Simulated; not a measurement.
## Two states of FeSb

```
Fe Sb
1.0
     5.60782    2.80391    2.80391
     2.80391    5.60782    2.80391
     2.80391    2.80391    5.60782
Fe Sb
2 2
Cartesian
  0.0000 0.0000 0.0000
  5.6078 5.6078 5.6078
  2.8039 2.8039 2.8039
  8.4117 8.4117 8.4117
```

Method: PBE, with U_eff = 2.06 eV on Fe d (all-electron-ortho-atomic projectors); PAW, plane waves to 420 eV, 5×5×5 Γ-centred mesh, fermi-dirac occupations (width 0.1 eV), atoms fixed.

State A: Fe1 up, Fe2 up (collinear spin). State B: Fe1 up, Fe2 down (collinear spin).

Question: Which state is lower, and how do they differ?

Answer: State A is lower by 23.6 meV an atom at zero smearing; in free energy at this smearing B lies +22.2 meV an atom from A.

```
state  free energy (meV/atom)  largest moment in a small sphere (μB)  net moment (μB/cell)  gap on mesh (eV)  pressure (GPa)  largest force (eV/Å)
    A                     0.0                                   3.07                  5.97             metal            -2.1                  0.08
    B                    22.2                                   3.18                  0.00             metal             0.3                  0.00
```

Origin: a known structure type with other elements, at an estimated volume, so it need not be a known compound. Caveats: the state breaks the symmetry of the cell; the k mesh is coarse if the cell is a metal.

Run times: of two timed runs behind this (inputs of 4 atoms), the shorter took 46 s of wall time and the longer 96 s, on one thread (processor not recorded). The program was a development build.
